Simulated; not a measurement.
input.yaml

```yaml
crystal:
  lattice:
    - [3.0632750355, -1.8456364782, 0.148034022]
    - [3.0632750355, 1.8456364782, 0.148034022]
    - [-1.3264733196, 0.0, 6.8239206635]
  atoms:
    - { symbol: F, position: [0.9236106942, 0.5862237664, 0.0928428741] }
    - { symbol: F, position: [0.4137762336, 0.0763893058, 0.4071571259] }
    - { symbol: F, position: [0.0763893058, 0.4137762336, 0.9071571259] }
    - { symbol: F, position: [0.5862237664, 0.9236106942, 0.5928428741] }
hamiltonian:
  xc: pbe
  pseudopotentials:
    kind: paw
    paw:
      F: "pseudopotentials/F.paw"
basis:
  ecutwfc: 420
  fft_grid_basis: typed
kpoints:
  mp_grid: { grid: [9, 9, 5], shift: [0, 0, 0] }
magnetization:
  spin_polarized: false
scf:
  occupations: { method: fermi_dirac, width: 0.05 }
```

Terminal output

```
Engine: dft, x86_64-unknown-linux-gnu
Pseudopotentials: kind: paw
Pseudopotential: F, paw, valence charge 7, recommended cutoff 420 eV (normal) 
Functional definition: PBE
  parameter kappa = 0.804
  parameter beta = 0.06672455060314922
  exchange = pbe_x(kappa = kappa, mu = beta*pi^2/3)
  correlation = pbe_c(beta = beta)
Crystal: 4 atoms, lattice volume = 77.886 Å³
Basis set: ecut = 420 eV, 1503 PW (Γ)
Bands: 18, of which v1, the nominal top of the filled ones, is band 14 counted from 1 (13 counted from 0)
Symmetry: 4 space group operations
Space group: C2/c (ITA 15), of the structure as read, at distance tolerance 4.3e-5 Å
k-points: 115 of 405
Non-local potential: F, projectors of the file, l = 0: 2, l = 1: 2, l = 2: 1
PAW form: soft (Blöchl's): semilocal exchange-correlation on the pseudo side does not see the compensation charge
PAW one-centre angular grid: F, 110 points (default); XC on 64 Gauss nodes
Initial density: superposition of atomic densities (neutral atoms: chi_scale 0, normalization atom), corrected by the library's trained network
Initial wavefunctions: pseudopotential atomic-orbital guess
Functional: x = pbe(κ = 0.804, μ = 0.2195149727645171), c = pbe(β = 0.06672455060314922)
SCF iter   1: F=—  HF=-3222.456064 eV  |F-HF|=—  |Δ(HF+E_count)|=         —  Δρ=2.50e-3  dr2=2.39e-3  ethr=1.77e-3  ⟨swp⟩=4.5  Hψ=9508  notcnv=0
SCF iter   2: F=—  HF=-3222.456934 eV  |F-HF|=—  |Δ(HF+E_count)|=   8.70e-4  Δρ=1.15e-3  dr2=3.75e-4  ethr=8.55e-6  ⟨swp⟩=3.0  Hψ=4945  notcnv=0
SCF iter   3: F=—  HF=-3222.457533 eV  |F-HF|=—  |Δ(HF+E_count)|=   5.99e-4  Δρ=3.23e-4  dr2=4.33e-5  ethr=1.34e-6  ⟨swp⟩=2.0  Hψ=3276  notcnv=0
SCF iter   4: F=—  HF=-3222.457567 eV  |F-HF|=—  |Δ(HF+E_count)|=   3.43e-5  Δρ=4.50e-5  dr2=8.35e-7  ethr=1.55e-7  ⟨swp⟩=2.4  Hψ=3728  notcnv=0
iter 5 did not close the SCF: its close was put off for the readings that it lacked (scf_convergence_deferred on its scf_iter line)
SCF iter   5: F=-3222.457568 eV  HF=-3222.457568 eV  |F-HF|=2.35e-8  |Δ(HF+E_count)|=   8.73e-7  Δρ=8.29e-6  dr2=2.85e-8  ethr=2.98e-9  ⟨swp⟩=2.0  Hψ=3269  notcnv=0
SCF iter   6: F=-3222.457568 eV  HF=-3222.457568 eV  |F-HF|=1.20e-9  |Δ(HF+E_count)|=   2.50e-8  Δρ=1.08e-6  dr2=8.11e-10  ethr=1.02e-10  ⟨swp⟩=1.0  Hψ=6257  notcnv=0
SCF 1 converged in 6 iterations: F = -3222.457568 eV  dr2 = 8.11e-10
SCF converged after 6 iterations
Free energy (F): -3222.457568 eV
Harris-Foulkes:  -3222.457568 eV  (|F-HF|=1.20e-9)
Internal energy: -3222.457568 eV  (E = F + TS)
E sigma→0 (E₀):  -3222.457568 eV
Fermi energy:    -3.124158 eV
--- Per-component energies (eV) ---
  E_band       = -358.280433
  E_kinetic    = 807.097729
  E_local      = -3086.714536  (includes V_loc(G=0)·N_el)
  E_nonlocal   = 293.548781
  E_hartree    = 1142.401593
  E_xc         = -312.295775
  E_vxc        = -399.916360  (∫ρ·V_xc dr)
  E_paw        = -796.378283  (= ΣΔE_a)
  E_vpaw       = -257.107629  (= ΣTr[D̂ρ^β])
  E_aug_tail   = 0.008207  (compensation charges beyond the density's cutoff)
  E_ewald      = -1270.125286
  E_smearing   = -0.000000  (= −TS)
  E_closure    = -0.000000  (closes the sum)
  Σ components = -3222.457568   (vs F -3222.457568, Δ=0.00e0)
```

The run behind this (4 atoms in its input) took 7.2 s of wall time on one thread (processor not recorded). The program was a development build.
